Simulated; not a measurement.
Method: DFT PBE, scalar-relativistic, plane waves, PAW. Cutoff 420 eV, Γ-centred meshes of about 0.25 Å⁻¹ or finer for metals and 0.3 Å⁻¹ for insulators (2π included), Gaussian smearing. No spin polarisation.

These are static total energies at zero pressure.

Two relaxed structures of Mg₇Te:

A.

Space group P-6m2 (No. 187). a = 6.361 Å, b = 6.361 Å, c = 5.381 Å, α = 90.00°, β = 90.00°, γ = 120.00°
| atom | site | symmetry | x | y | z |
| --- | --- | --- | --- | --- | --- |
| Mg | 3j | mm2 | 0.5014 | 0.0028 | 0.0000 |
| Mg | 3k | mm2 | 0.6597 | 0.8298 | 0.5000 |
| Mg | 1f | -6m2 | 0.6667 | 0.3333 | 0.5000 |
| Te | 1a | -6m2 | 0.0000 | 0.0000 | 0.0000 |

B.

Space group Fm-3m (No. 225). a = 9.104 Å, b = 9.104 Å, c = 9.104 Å, α = 90.00°, β = 90.00°, γ = 90.00°
```
atom  site  symmetry       x       y       z
  Mg   24d      m.mm  0.2500  0.0000  0.7500
  Mg    4a      m-3m  0.0000  0.0000  0.0000
  Te    4b      m-3m  0.5000  0.0000  0.0000
```

Question: Which form is favoured at zero pressure, and by what margin per atom?

Answer: B is lower, by 39 meV/atom. A has Mg and Te ordered on hcp sites, space group P-6m2 (No. 187), 23.6 Å³/atom and no gap on its mesh; B has Mg and Te ordered on fcc sites, space group Fm-3m (No. 225), 23.6 Å³/atom and no gap. Counting Mg atoms around Te (those within 1.25 times the shortest such distance or 1.15 times the sum of covalent radii), A and B both have Te 12. Both come from trial cells of a structure search.

Spin–orbit coupling, which can matter for Te, is left out. With atoms moved at random, A ended within 5 meV/atom of its own energy, in a cell of lower symmetry. With atoms moved at random, B came back.

Wall times, where recorded: PBE cell relaxation (2 runs, 8 atoms), 13 to 66 s each on one thread; PBE phonon run, 71 s on 3 threads. They ran on Intel Xeon 6975P-C (Granite Rapids). Launch command of the longest: `dft run input.yaml --threads 3 --pin off --max-ram 7680MiB --backend cpu --events-out ev --progress --plain --runs-dir out`. This isn't a like-for-like benchmark. The hosts were shared, so the times are rough. The program was a development build.
